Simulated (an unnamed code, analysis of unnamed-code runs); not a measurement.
# monolayer Cu2SO4 with V_O (site 1), part 2 of 3

Question: what does V_O (site 1) cost in monolayer Cu2SO4, which spin state does it take, and where do its states lie against the vacuum level? Model: a cell of 42 host atoms with 1 O taken out, with vacuum above and below.

unnamed code; plane-wave PAW DFT, LDA; supercells relaxed in a periodic cell with vacuum, the primitive cell and the final single points with the Coulomb interaction cut along the normal.

So far. Step 4 (Band edges against the vacuum level): The band edges were searched for over the zone, on the density of this mesh. The valence top lies 5.68 eV and the conduction bottom 3.40 eV below the vacuum level: a gap of 2.28 eV.

## (5) Relaxing the neutral defect

Level of this step: plane-wave PAW DFT, LDA, fully periodic cell with vacuum; relaxation of a defect in a monolayer at fixed charge, a uniform background where charged (unnamed code).

Atoms start from random displacements, so no symmetry is imposed. The relaxation runs in a plain periodic cell, 16 Å high against 30 Å with the cut-off, with 14 Å between the perfect sheet and its image; that is cheaper, but a defect with a dipole feels the field of its images there. Several total moments are run in turn (0 without spin polarisation, the others held), because an open shell can settle in more than one spin state.

q0.relax/input.yaml

```yaml
crystal:
  lattice:
    - [11.34096494, 0.16553137, 0.0]
    - [-4.99980117, 11.8004103, 0.0]
    - [0.0, 0.0, 16.0]
  atoms:
    - { symbol: Cu, position: [0.0, 0.0, 0.54435446] }
    - { symbol: Cu, position: [0.0, 0.16666667, 0.45564554] }
    - { symbol: S, position: [0.25, 0.16666667, 0.5] }
    - { symbol: O, position: [0.16971881, 0.07418303, 0.55512063] }
    - { symbol: O, position: [0.33028119, 0.12770383, 0.44487937] }
    - { symbol: O, position: [0.33028119, 0.2591503, 0.55512063] }
    - { symbol: O, position: [0.16971881, 0.20562951, 0.44487937] }
    - { symbol: Cu, position: [0.0, 0.33333333, 0.54435446] }
    - { symbol: Cu, position: [0.0, 0.5, 0.45564554] }
    - { symbol: S, position: [0.25, 0.5, 0.5] }
    - { symbol: O, position: [0.16971881, 0.40751636, 0.55512063] }
    - { symbol: O, position: [0.33028119, 0.59248364, 0.55512063] }
    - { symbol: O, position: [0.16971881, 0.53896284, 0.44487937] }
    - { symbol: Cu, position: [0.0, 0.66666667, 0.54435446] }
    - { symbol: Cu, position: [0.0, 0.83333333, 0.45564554] }
    - { symbol: S, position: [0.25, 0.83333333, 0.5] }
    - { symbol: O, position: [0.16971881, 0.7408497, 0.55512063] }
    - { symbol: O, position: [0.33028119, 0.79437049, 0.44487937] }
    - { symbol: O, position: [0.33028119, 0.92581697, 0.55512063] }
    - { symbol: O, position: [0.16971881, 0.87229617, 0.44487937] }
    - { symbol: Cu, position: [0.5, 0.0, 0.54435446] }
    - { symbol: Cu, position: [0.5, 0.16666667, 0.45564554] }
    - { symbol: S, position: [0.75, 0.16666667, 0.5] }
    - { symbol: O, position: [0.66971881, 0.07418303, 0.55512063] }
    - { symbol: O, position: [0.83028119, 0.12770383, 0.44487937] }
    - { symbol: O, position: [0.83028119, 0.2591503, 0.55512063] }
    - { symbol: O, position: [0.66971881, 0.20562951, 0.44487937] }
    - { symbol: Cu, position: [0.5, 0.33333333, 0.54435446] }
    - { symbol: Cu, position: [0.5, 0.5, 0.45564554] }
    - { symbol: S, position: [0.75, 0.5, 0.5] }
    - { symbol: O, position: [0.66971881, 0.40751636, 0.55512063] }
    - { symbol: O, position: [0.83028119, 0.46103716, 0.44487937] }
    - { symbol: O, position: [0.83028119, 0.59248364, 0.55512063] }
    - { symbol: O, position: [0.66971881, 0.53896284, 0.44487937] }
    - { symbol: Cu, position: [0.5, 0.66666667, 0.54435446] }
    - { symbol: Cu, position: [0.5, 0.83333333, 0.45564554] }
    - { symbol: S, position: [0.75, 0.83333333, 0.5] }
    - { symbol: O, position: [0.66971881, 0.7408497, 0.55512063] }
    - { symbol: O, position: [0.83028119, 0.79437049, 0.44487937] }
    - { symbol: O, position: [0.83028119, 0.92581697, 0.55512063] }
    - { symbol: O, position: [0.66971881, 0.87229617, 0.44487937] }
basis:
  ecutwfc: 420
  xc_grid: 2
hamiltonian:
  xc: lda
kpoints:
  mp_grid: { grid: [2, 1, 1] }
scf:
  occupations: { method: fixed }
  max_iter: 100
output:
  forces: true
relax:
  f_tol: 0.02
  max_steps: 80
  random_displacement: { amplitude: 0.05, seed: 8859 }
```

Command:

```sh
$ dft run input.yaml --threads 4 --pin off --max-ram 10362MiB --backend cpu --events-out ev --progress --plain --runs-dir out
```

Numbers of over 12 decimals in the logs are rounded to 6 here.

What it wrote:

```text
[...]
Crystal: 41 atoms, lattice volume = 2154.491 Å³
Basis set: ecut = 420 eV, 42109 PW (Γ), exchange–correlation on 160×180×216 points (8 copies of the dense FFT grid, shifted against one another)
Bands: 242, of which v1, the nominal top of the filled ones, is band 201 counted from 1 (200 counted from 0)
Symmetry: 1 space group operations
k-points: 2
[...]
SCF iter   1: F=—  HF=-96627.816016 eV  |F-HF|=—  |Δ(HF+E_count)|=         —  Δρ=7.11e-3  dr2=9.35e-1  ethr=1.77e-3  ⟨swp⟩=5.0  Hψ=2066  notcnv=0  defer=77
[...]
SCF iter   9: F=-96627.521933 eV  HF=-96627.521930 eV  |F-HF|=2.45e-6  |Δ(HF+E_count)|=   2.44e-6  Δρ=1.39e-5  dr2=3.35e-6  ethr=2.49e-9  ⟨swp⟩=5.0  Hψ=1543  notcnv=0
SCF 1 converged in 9 iterations: F = -96627.521933 eV  dr2 = 3.35e-6
[...]
relax step   1: F+E_penalty+E_count = -96627.52193270 eV  Δ(F+E_penalty+E_count) = +0.000e0 eV  max|allowed force component| = 5.431e0 eV/Å  Δτ_max = 0.0000 Å  (9 SCF iters, dr2 threshold 1.00e-5 eV, accepted)
[...]
relax step   2: F+E_penalty+E_count = -96628.59917436 eV  Δ(F+E_penalty+E_count) = -1.077e0 eV  max|allowed force component| = 3.624e0 eV/Å  Δτ_max = 0.1929 Å  (8 SCF iters, dr2 threshold 1.00e-4 eV, accepted)
relax step   3: F+E_penalty+E_count = -96629.45197929 eV  Δ(F+E_penalty+E_count) = -8.528e-1 eV  max|allowed force component| = 6.447e-1 eV/Å  Δτ_max = 0.1947 Å  (7 SCF iters, dr2 threshold 1.00e-4 eV, accepted)
relax step   4: F+E_penalty+E_count = -96629.53927570 eV  Δ(F+E_penalty+E_count) = -8.730e-2 eV  max|allowed force component| = 3.805e-1 eV/Å  Δτ_max = 0.1871 Å  (9 SCF iters, dr2 threshold 2.60e-5 eV, accepted)
relax step   5: F+E_penalty+E_count = -96629.59698972 eV  Δ(F+E_penalty+E_count) = -5.771e-2 eV  max|allowed force component| = 1.320e-1 eV/Å  Δτ_max = 0.1271 Å  (9 SCF iters, dr2 threshold 9.05e-6 eV, accepted)
relax step   6: F+E_penalty+E_count = -96629.60326380 eV  Δ(F+E_penalty+E_count) = -6.274e-3 eV  max|allowed force component| = 9.470e-2 eV/Å  Δτ_max = 0.0378 Å  (8 SCF iters, dr2 threshold 2.10e-6 eV, accepted)
relax step   7: F+E_penalty+E_count = -96629.60421542 eV  Δ(F+E_penalty+E_count) = -9.516e-4 eV  max|allowed force component| = 2.604e-2 eV/Å  Δτ_max = 0.0137 Å  (7 SCF iters, dr2 threshold 1.08e-6 eV, accepted)
[...]
relax step   8: F+E_penalty+E_count = -96629.60443039 eV  Δ(F+E_penalty+E_count) = -2.150e-4 eV  max|allowed force component| = 2.786e-3 eV/Å  Δτ_max = 0.0080 Å  (8 SCF iters, accepted)
SCF converged after 8 iterations
Free energy (F): -96629.604430 eV
[...]
Internal energy: -96629.604430 eV  (E = F + TS)
E sigma→0 (E₀):  -96629.604430 eV
Fermi energy:    -2.715394 eV
[...]
--- Forces (eV/Å), atoms counted from 1 ---
  atom   1  Cu    -0.00016184    -0.00038394    -0.00098960
  atom   2  Cu     0.00092283    -0.00069370    -0.00028523
  [... 3 atoms left out ...]
  atom   6  O      0.00021767     0.00063999    -0.00062766
  atom   7  O      0.00021524     0.00204242     0.00024799
  [... 2 atoms left out ...]
  atom  10  S      0.00097747    -0.00278469    -0.00182052
  atom  11  O     -0.00073131     0.00127894     0.00047681
  atom  12  O     -0.00146699     0.00066135     0.00219587
  atom  13  O     -0.00043407    -0.00070706     0.00121058
  [... 14 atoms left out ...]
  atom  28  Cu    -0.00009135     0.00019949     0.00081770
  atom  29  Cu     0.00054947    -0.00232947     0.00101950
  [... 4 atoms left out ...]
  atom  34  O      0.00122962     0.00055109    -0.00084866
  atom  35  Cu     0.00040099     0.00254588     0.00066430
  [... 6 atoms left out ...]
  max |Σ_I F_I| component: 3.68e-5 eV/Å
--- Relaxed structure (8 steps of the walk, 8 accepted, 0 SCFs on fresh bases) ---
  F+E_penalty+E_count = -96629.60443039 eV   max|allowed force component| = 2.786e-3 eV/Å
  atoms:
    - { symbol: Cu, position: [-0.000329, 0.001262, 0.541080] }
    - { symbol: Cu, position: [0.005897, 0.169458, 0.453803] }
    [... 3 atoms left out ...]
    - { symbol: O, position: [0.333736, 0.255727, 0.555597] }
    - { symbol: O, position: [0.176745, 0.207818, 0.442743] }
    [... 2 atoms left out ...]
    - { symbol: S, position: [0.268249, 0.493105, 0.502316] }
    - { symbol: O, position: [0.185354, 0.398113, 0.557560] }
    - { symbol: O, position: [0.324818, 0.595522, 0.559735] }
    - { symbol: O, position: [0.176799, 0.516675, 0.443167] }
    [... 14 atoms left out ...]
    - { symbol: Cu, position: [0.503568, 0.330798, 0.548409] }
    - { symbol: Cu, position: [0.464955, 0.494255, 0.475097] }
    [... 4 atoms left out ...]
    - { symbol: O, position: [0.642711, 0.523708, 0.451370] }
    - { symbol: Cu, position: [0.493903, 0.672563, 0.550620] }
    [... 6 atoms left out ...]
```

Elapsed: 2.2 min, on 4 threads of Arm Neoverse V2, shared host; peak memory 4.4 GiB; 8.8 min of CPU time.

In the next tables energies count from the displaced start, and moves from the positions in the input.

Relaxation path:

| step | energy less that of the first step (eV) | largest force component (eV/Å) |
| --- | --- | --- |
| 1 | 0.0000 | 5.4307 |
| 2 | -1.0772 | 3.6244 |
| 3 | -1.9300 | 0.6447 |
| 4 | -2.0173 | 0.3805 |
| 5 | -2.0751 | 0.1320 |
| 6 | -2.0813 | 0.0947 |
| 7 | -2.0823 | 0.0260 |
| 8 | -2.0825 | 0.0028 |

The atoms that moved most (Å, from the sites as typed, ahead of the random displacement, the mean shift of all atoms taken out):

| atom | dx | dy | dz | length |
| --- | --- | --- | --- | --- |
| Cu29 | -0.365 | -0.069 | 0.309 | 0.483 |
| O13 | 0.195 | -0.257 | -0.030 | 0.324 |
| O34 | -0.227 | -0.180 | 0.102 | 0.307 |
| S10 | 0.245 | -0.074 | 0.035 | 0.258 |
| O11 | 0.228 | -0.104 | 0.037 | 0.253 |
| O33 | -0.164 | 0.082 | -0.046 | 0.189 |
| Cu8 | 0.151 | 0.008 | 0.040 | 0.156 |
| Cu35 | -0.095 | 0.073 | 0.098 | 0.155 |

The atoms nearest to the centre after the run:

| atom | distance (Å) |
| --- | --- |
| S10 | 1.314 |
| Cu29 | 1.503 |
| O13 | 2.115 |
| O11 | 2.367 |
| O12 | 2.536 |
| O7 | 3.051 |
| Cu35 | 3.141 |
| O6 | 3.184 |

All neutral relaxations:

| moment (μB) | filling | outcome | structures computed | largest displacement from the input (Å) | added thickness (Å) | time |
| --- | --- | --- | --- | --- | --- | --- |
| 0 | fixed | converged | 8 | 0.48 | 0.13 | 2.2 min |
| 2 | smeared | converged | 12 | 0.36 | 0.39 | 11 min |

With the common shift of the atoms taken out, the largest displacement is 0.48 Å, and the sheet with its defect is 0.13 Å thicker than the perfect one.

## (6) Energies and states on the vacuum scale

Single points with the cut-off give energies without the images along the normal, and levels against the vacuum; the images in the plane remain.

The cell differs from the one that the last finished run ended in (c 16.000 → 30.000 Å).

q0.point.lda/input.yaml

```yaml
crystal:
  lattice:
    - [11.34096494, 0.16553137, 0.0]
    - [-4.99980117, 11.8004103, 0.0]
    - [0.0, 0.0, 30.0]
  atoms:
    - { symbol: Cu, position: [-0.00032859, 0.00126187, 0.52190918] }
    - { symbol: Cu, position: [0.00589659, 0.16945752, 0.47536149] }
[... 4 atom lines left out ...]
    - { symbol: O, position: [0.17674506, 0.20781754, 0.46946293] }
[... 2 atom lines left out ...]
    - { symbol: S, position: [0.26824946, 0.4931049, 0.50123543] }
    - { symbol: O, position: [0.18535418, 0.39811254, 0.53069882] }
    - { symbol: O, position: [0.32481751, 0.59552225, 0.53185859] }
    - { symbol: O, position: [0.17679907, 0.51667538, 0.46968908] }
[... 15 atom lines left out ...]
    - { symbol: Cu, position: [0.46495506, 0.49425479, 0.48671823] }
[... 11 atom lines left out ...]
    - { symbol: O, position: [0.66515007, 0.87394401, 0.47028921] }
  periodic: [true, true, false]
basis:
  ecutwfc: 420
  xc_grid: 2
hamiltonian:
  xc: lda
kpoints:
  mp_grid: { grid: [2, 1, 1] }
scf:
  occupations: { method: fixed }
  max_iter: 100
output:
  forces: true
  eigenvalues: true
  eigenstates: { localisation: true }
  populations: true
  band_densities: [{ bands: [v1, v1] }, { bands: [c1, c1] }]
  dos: { e_range: [-4, 4], de: 0.05, method: smearing }
  write_density: true
  write_potential: true
  volumetric_format: npy
checkpoint:
  write: "../q0.point.lda.run"
  compress: false
  write_wavefunctions: false
  write_every: 100000
```

What it wrote:

```text
[...]
Crystal: 41 atoms, lattice volume = 4039.670 Å³
Basis set: ecut = 420 eV, 78933 PW (Γ), exchange–correlation on 160×180×432 points (8 copies of the dense FFT grid, shifted against one another)
Bands: 242, of which v1, the nominal top of the filled ones, is band 201 counted from 1 (200 counted from 0)
Symmetry: 1 space group operations
[...]
k-points: 2
[...]
SCF iter   1: F=—  HF=-96629.910369 eV  |F-HF|=—  |Δ(HF+E_count)|=         —  Δρ=5.22e-3  dr2=9.58e-1  ethr=1.77e-3  ⟨swp⟩=6.5  Hψ=2176  notcnv=0  defer=76
[...]
SCF iter  12: F=-96629.602433 eV  HF=-96629.602432 eV  |F-HF|=2.37e-7  |Δ(HF+E_count)|=   4.50e-7  Δρ=1.43e-6  dr2=7.44e-8  ethr=2.49e-11  ⟨swp⟩=53.5  Hψ=6888  notcnv=0
SCF 1 converged in 12 iterations: F = -96629.602433 eV  dr2 = 7.44e-8
[...]
SCF converged after 12 iterations
the last check of whether an eigenvalue changes by more than its tolerance under the output density was not made (no_room)
Free energy (F): -96629.602433 eV
[...]
Internal energy: -96629.602433 eV  (E = F + TS)
E sigma→0 (E₀):  -96629.602433 eV
Fermi energy:    -5.773064 eV
[...]
--- Forces (eV/Å), atoms counted from 1 ---
  atom   1  Cu    -0.00015414    -0.00039162    -0.00035330
  atom   2  Cu     0.00091631    -0.00066493     0.00036973
  [... 3 atoms left out ...]
  atom   6  O      0.00020229     0.00018264    -0.00183619
  atom   7  O     -0.00020995     0.00236219    -0.00103700
  [... 2 atoms left out ...]
  atom  10  S      0.00160680    -0.00295913     0.00061369
  atom  11  O     -0.00067952     0.00177028    -0.00073265
  atom  12  O     -0.00118818     0.00009783     0.00097004
  atom  13  O     -0.00122633    -0.00044269    -0.00016986
  [... 14 atoms left out ...]
  atom  28  Cu    -0.00018722     0.00022704     0.00160280
  atom  29  Cu     0.00039784    -0.00238069     0.00167169
  [... 4 atoms left out ...]
  atom  34  O      0.00095640     0.00079619    -0.00185569
  atom  35  Cu     0.00037414     0.00240459     0.00132399
  [... 6 atoms left out ...]
  max |Σ_I F_I| component: 8.23e-5 eV/Å
--- Band table (eV) ---
[...]
° read free of the cell's end (the report's vacuum.weakly_bound_levels)
[...]
--- Löwdin populations: 41 sites ---
  site symbol       q [e]
     0     Cu     18.3819
     1     Cu     18.3833
  [... 3 atoms left out ...]
     5      O      6.7494
     6      O      6.7543
  [... 2 atoms left out ...]
     9      S      4.2238
    10      O      6.7395
    11      O      6.7459
    12      O      6.7469
  [... 14 atoms left out ...]
    27     Cu     18.3719
    28     Cu     18.4931
  [... 4 atoms left out ...]
    33      O      6.7693
    34     Cu     18.3748
  [... 6 atoms left out ...]
  spilling = 0.010552 (of n_electrons = 402.000000)
--- Band densities, each state counted as filled ---
  window                                       electrons  max residual (eV)  cut levels
  bands: [v1, v1]                               2.000000             1.2e-9           0
  bands: [c1, c1]                               2.000000             2.9e-4           0
```

Elapsed: 91 s, on 4 threads; peak memory 8 GiB.

With the cut-off the largest force on the relaxed structure is 0.006 eV/Å, so the structure stays at rest.

(Part 2 of 3 ends here.)

[Logs are printed without paths, hosts, clocks, repeated set-up lines and the standing remarks that a program may print on its own settings, such as how far it seeks lower states.]

[Hosts, paths, dates, database ids (printed as entryN), source tags and the programs' standing remarks are cut or masked in the printed files.]

[Maps of the electrostatic potential energy from the unnamed code leave out the sawtooth potential of an applied field or a dipole correction, so their vacuum need not be flat.]
